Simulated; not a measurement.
Input

```yaml
crystal:
  lattice:
    - [3.4417751595, 0.0, 0.0]
    - [-1.7208875798, 2.9806647223, 0.0]
    - [0.0, 0.0, 11.0675587385]
  atoms:
    - { symbol: "Y", position: [0.0, 0.0, 0.0] }
    - { symbol: "Y", position: [1.0, 0.0, 0.5] }
    - { symbol: "Y", position: [0.3333333333, 0.6666666667, 0.25] }
    - { symbol: "Y", position: [0.6666666667, 0.3333333333, 0.75] }
hamiltonian:
  xc: lda
  pseudopotentials:
    kind: paw
    paw:
      "Y": "pseudopotentials/Y.paw"
basis:
  ecutwfc: 420
  fft_grid_basis: typed
kpoints:
  mp_grid: { grid: [12, 12, 4], shift: [0, 0, 0] }
magnetization:
  spin_polarized: false
scf:
  occupations: { method: fermi_dirac, width: 0.1 }
  lower_state_search: "off"
output:
  stress: true
```

Output

```
Warning: the record states the generating functional pbe (its physics header spells it `PBE`), which answers neither for hamiltonian.xc's functional nor for the lda family's — results may be inconsistent (PPs are generated against a specific XC)
Engine: dft, x86_64-unknown-linux-gnu
Pseudopotentials: kind: paw
Pseudopotential: Y, paw, valence charge 11, recommended cutoff 420 eV (normal) 
Functional definition: SPW92
  exchange = slater_x
  correlation = pw_c
Crystal: 4 atoms, lattice volume = 113.540 Å³
Basis set: ecut = 420 eV, 2197 PW (Γ)
Bands: 27, of which v1, the nominal top of the filled ones, is band 22 counted from 1 (21 counted from 0)
Symmetry: 24 space group operations
Space group: P63/mmc (ITA 194), of the structure as read, at distance tolerance 4.8e-5 Å
k-points: 57 of 576
Non-local potential: Y, projectors of the file, l = 0: 3, l = 1: 2, l = 2: 2, l = 3: 1
PAW form: soft (Blöchl's): semilocal exchange-correlation on the pseudo side does not see the compensation charge
PAW frozen core: Y, regenerated for the run's functional, and the local potential with it (the file was generated under x = pbe(κ = 0.804, μ = 0.2195149727645171), c = pbe(β = 0.06672455060314922))
PAW one-centre angular grid: Y, 590 points (default); XC on 64 Gauss nodes
Initial density: superposition of atomic densities (neutral atoms: chi_scale 0, normalization atom), corrected by the library's trained network
Initial wavefunctions: pseudopotential atomic-orbital guess
Functional: x = slater, c = lda
SCF iter   1: F=—  HF=-14982.319206 eV  |F-HF|=—  |Δ(HF+E_count)|=         —  Δρ=5.31e-3  dr2=1.10e-2  ethr=1.77e-3  ⟨swp⟩=4.8  Hψ=6274  notcnv=0
SCF iter   2: F=—  HF=-14982.316822 eV  |F-HF|=—  |Δ(HF+E_count)|=   2.38e-3  Δρ=2.90e-3  dr2=3.58e-3  ethr=2.49e-5  ⟨swp⟩=1.5  Hψ=2251  notcnv=0
SCF iter   3: F=—  HF=-14982.316522 eV  |F-HF|=—  |Δ(HF+E_count)|=   3.01e-4  Δρ=3.10e-4  dr2=1.09e-4  ethr=8.14e-6  ⟨swp⟩=3.0  Hψ=2832  notcnv=0
SCF iter   4: F=—  HF=-14982.316518 eV  |F-HF|=—  |Δ(HF+E_count)|=   4.08e-6  Δρ=3.92e-5  dr2=1.42e-6  ethr=2.47e-7  ⟨swp⟩=1.1  Hψ=1593  notcnv=0
SCF iter   5: F=—  HF=-14982.316518 eV  |F-HF|=—  |Δ(HF+E_count)|=   3.44e-7  Δρ=9.57e-6  dr2=1.57e-7  ethr=3.22e-9  ⟨swp⟩=2.8  Hψ=2826  notcnv=0
SCF iter   6: F=-14982.316518 eV  HF=-14982.316518 eV  |F-HF|=7.07e-9  |Δ(HF+E_count)|=   1.97e-8  Δρ=2.77e-6  dr2=1.37e-8  ethr=2.27e-10  ⟨swp⟩=4.0  Hψ=4645  notcnv=0
SCF 1 converged in 6 iterations: F = -14982.316518 eV  dr2 = 1.37e-8
SCF converged after 6 iterations
Free energy (F): -14982.316518 eV
Harris-Foulkes:  -14982.316518 eV  (|F-HF|=7.07e-9)
Internal energy: -14982.141608 eV  (E = F + TS)
E sigma→0 (E₀):  -14982.229063 eV
Entropy (-TS):   -0.174909 eV (-43.727 meV/atom)
Fermi energy:    10.853340 eV
--- Per-component energies (eV) ---
  E_band       = -408.427968
  E_kinetic    = 1230.088047
  E_local      = -2258.838897  (includes V_loc(G=0)·N_el)
  E_nonlocal   = 218.656979
  E_hartree    = 713.017051
  E_xc         = -688.850519
  E_vxc        = -796.827985  (∫ρ·V_xc dr)
  E_paw        = -10898.247219  (= ΣΔE_a)
  E_vpaw       = -227.540142  (= ΣTr[D̂ρ^β])
  E_aug_tail   = 0.000005  (compensation charges beyond the density's cutoff)
  E_ewald      = -3299.285399
  E_core_change = 1.318343  (= ΣΔE_core)
  E_smearing   = -0.174909  (= −TS)
  E_closure    = 0.000000  (closes the sum)
  Σ components = -14982.316518   (vs F -14982.316518, Δ=0.00e0)
--- Stress (GPa, compression-positive) ---
        1.950684      -0.000000      -0.000000
        0.000000       1.950684       0.000000
       -0.000000       0.000000       2.002549
  P = ⅓ Tr σ = 1.9680 GPa (19.680 kbar)
```

Command:

```sh
dft run input.yaml --threads 2 --pin off --max-ram 5120MiB --backend cpu --events-out ev --progress --plain --runs-dir out
```

On 2 threads of AMD EPYC 7571 (shared host) this took about 9.7 s of wall time and 18 s of CPU time.
